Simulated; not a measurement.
Method: DFT PBE, scalar-relativistic, plane waves, PAW. Settings: cutoff 420 eV, Γ-centred meshes spaced at most about 0.3 Å⁻¹ (2π included), Gaussian smearing. No spin polarisation.

All energies are static (0 K, no zero-point motion).

Two forms of Ag2WS4 were relaxed alike.

A.

```cif
data_structure
_symmetry_space_group_name_H-M 'I-42m'
_symmetry_Int_Tables_number 121
_cell_length_a 5.9342
_cell_length_b 5.9342
_cell_length_c 10.5929
_cell_angle_alpha 90.000
_cell_angle_beta 90.000
_cell_angle_gamma 90.000
_cell_volume 373.03
loop_
_atom_site_label
_atom_site_type_symbol
_atom_site_symmetry_multiplicity
_atom_site_Wyckoff_symbol
_atom_site_fract_x
_atom_site_fract_y
_atom_site_fract_z
_atom_site_occupancy
Ag1 Ag 4 d 0.50000 0.00000 0.25000 1
W1 W 2 a 0.00000 0.00000 0.00000 1
S1 S 8 i 0.77919 0.22081 0.11537 1
```

B.

```cif
data_structure
_symmetry_space_group_name_H-M 'P-62m'
_symmetry_Int_Tables_number 189
_cell_length_a 7.1729
_cell_length_b 7.1729
_cell_length_c 4.6358
_cell_angle_alpha 90.000
_cell_angle_beta 90.000
_cell_angle_gamma 120.000
_cell_volume 206.56
loop_
_atom_site_label
_atom_site_type_symbol
_atom_site_symmetry_multiplicity
_atom_site_Wyckoff_symbol
_atom_site_fract_x
_atom_site_fract_y
_atom_site_fract_z
_atom_site_occupancy
Ag1 Ag 2 d 0.33333 0.66667 0.50000 1
W1 W 1 b 0.00000 0.00000 0.50000 1
S1 S 3 g 0.31960 0.00000 0.50000 1
S2 S 1 a 0.00000 0.00000 0.00000 1
```

**Question.** Which form is favoured at zero pressure, and by what margin per atom?

**Answer.** A is lower, by 208 meV/atom. A has space group I-42m (No. 121), 26.6 Å³/atom and a gap of 0.36 eV on its mesh; B has space group P-62m (No. 189), 29.5 Å³/atom and a gap of 0.74 eV. Counting S atoms around Ag and W (those within 1.25 times the shortest such distance or 1.15 times the sum of covalent radii, 1.27 where that leaves under three), A has Ag 4, W 4 and B has Ag 3, W 5. The denser one is the lower, and pressure would at first widen the difference. In A, Ag is surrounded by 4 S at 2.55 Å; around W lie 4 S at 2.22 Å; around S lie 1 W at 2.22 Å and 2 Ag at 2.55 Å. In B, around Ag lie 3 S at 2.44 Å; around W lie 5 S at 2.29–2.32 Å; around S on a site of symmetry m2m lie 1 W at 2.29 Å and 2 Ag at 2.44 Å; 1 more site not described. Both come from invented guesses.

Spin–orbit coupling, which can matter for W, is left out. Kohn–Sham gaps at this level usually fall short of measured ones. Cells relaxed within their symmetry can be saddle points.
